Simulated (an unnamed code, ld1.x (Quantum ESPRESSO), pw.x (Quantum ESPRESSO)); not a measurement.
## Nb: does the PAW potential hold in the solid?

```
Element                 : Nb (Z = 41)
Generator               : ld1.x (Quantum ESPRESSO) 7.5
Type                    : PAW
Functional              : PBEsol
Relativity              : scalar-relativistic
Frozen core             : [Ar] 3d10
Valence charge          : 13
Reference configuration : 4s2 4p6 4d4 5s0 5p1
Partial waves           : 4s (bound): rcut 1.50, rcutus 1.65 bohr; 5s (bound, empty): rcut 1.50, rcutus 1.65 bohr; 4p (bound): rcut 1.75, rcutus 1.85 bohr; 5p (bound): rcut 1.75, rcutus 1.85 bohr; 4d (bound): rcut 2.05, rcutus 2.55 bohr; 4d channel at 1.75 Ry: rcut 2.05, rcutus 2.55 bohr
Local potential         : all-electron potential smoothed inside 2.50 bohr (lloc = -1)
Core correction         : a·sin(br)/r model core, default radius (core density twice the valence density)
Augmentation charge     : BESSEL, radius 1.65 bohr
```

Atomic tests: cutoffs needed: 25 Ry and 45 Ry (the cutoffs (Ry, on a coarse ladder) from which the occupation-weighted sum of valence levels, in a spherical-Bessel basis at the reference potential, stays within 10 and 1 mRy of its value at 400 Ry); ghost test: no extra level below or beside the all-electron valence levels (s, p, d, f tested) (spherical-Bessel basis up to 400 Ry, 20 bohr box); largest excitation error: +6.3 meV (all-electron minus pseudo) for 4s2 4p6 4d2 5s0 5p0, out of 7 test configurations.

Crystal test: fcc Nb in pw.x 7.5, no spin, 14³ k-points, Fermi–Dirac smearing 0.01 Ry, cutoffs 55/440 Ry. The reference is all-electron LAPW (unnamed code) with the same functional, mesh and smearing; V0 and B0 come from Birch–Murnaghan fits to the pressures at five volumes. Errors are pseudo minus all-electron; Δ is the rms difference of the E(V) curves that follow from these fits, minima aligned, over ±6 % about the mean V0. Mesh and smearing are coarse, so the numbers serve the comparison and aren't converged zero-temperature values; the lattice is a test structure that the element need not adopt.

All-electron: a0 = 4.172 Å (V0 = 18.15 Å³/atom), B0 = 173.4 GPa.

How far does the potential miss the all-electron equation of state?

mean pressure error (GPa): +1.14; a0 (Å): 4.181; a0 error (%): +0.22; B0 error (%): +0.7; Δ (meV/atom): 4.5.

| V (Å³/atom) | P all-electron (GPa) | P pseudo (GPa) |
| --- | --- | --- |
| 17.222 | 10.03 | 11.38 |
| 17.675 | 4.84 | 6.09 |
| 18.128 | 0.22 | 1.41 |
| 18.581 | -3.89 | -2.85 |
| 19.034 | -7.55 | -6.69 |

At the middle volume, how do free energy and pressure move when the wave cutoff is lowered (ecutrho held at 440 Ry)?

| cutoff (Ry) | shift of F (meV/atom) | shift of P (GPa) |
| --- | --- | --- |
| 25 | +199.6 | -4.51 |
| 33 | +58.1 | -1.32 |
| 44 | +4.0 | -0.13 |

The run at the middle volume (104 k-points, 10 iterations) took about 28 s on one core of a shared host (Neoverse-V1, 32 threads, 247 GiB, load 20).
